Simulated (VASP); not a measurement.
The system is TlS.

```
Tl S
1.0
     0.00000    2.92866    2.92866
     2.92866    0.00000    2.92866
     2.92866    2.92866    0.00000
Tl S
1 1
Direct
  0.00000 0.00000 0.00000
  0.50000 0.50000 0.50000
```

The cell was built by a generator and needn't be a form met in nature.

| Quantity | Value |
| --- | --- |
| Program | VASP 6.6.1 |
| Task | relaxation of cell and atoms |
| Functional | PBEsol |
| Potentials or basis | VASP PAW PBE potentials, release 64 (Tl_d, S) |
| Cutoff | 600 eV |
| k mesh | 8 × 8 × 8 |
| Occupations | fermi-dirac, width 0.05 eV |
| Spin | no spin polarisation |

At the start: pressure -3.3 GPa; volume 25.12 Å³/atom.

**Question.** Where does the relaxation end?

**Answer.** Over 3 steps the energy falls by 17.7 meV/atom and the volume is 23.50 Å³/atom (-6.5 %); space group Fm-3m (No. 225, to 0.05 Å).

Step by step:
| step | energy change (eV) | largest force (eV/Å) | pressure (GPa) | volume (Å³) |
| --- | --- | --- | --- | --- |
| 1 | 0.0000 | 0.0000 | -3.26 | 50.24 |
| 2 | -0.0348 | 0.0000 | 0.50 | 46.61 |
| 3 | -0.0354 | 0.0000 | 0.03 | 47.00 |

Final structure:
```
CELL_PARAMETERS angstrom
0.00000 2.86426 2.86426
2.86426 0.00000 2.86426
2.86426 2.86426 0.00000
ATOMIC_POSITIONS crystal
Tl 0.00000 0.00000 0.00000
S 0.50000 0.50000 0.50000
```

Caveat: the PAW data sets were made with another functional, which shifts forces and pressure a little.

The PBEsol cell relaxation behind this (2 atoms in its input) took 62 s on one MPI rank of Intel Xeon Platinum 8488C (Sapphire Rapids). Command: `mpirun -np 1 vasp_std > vasp.out`. The host was shared with other jobs, which can slow a run.
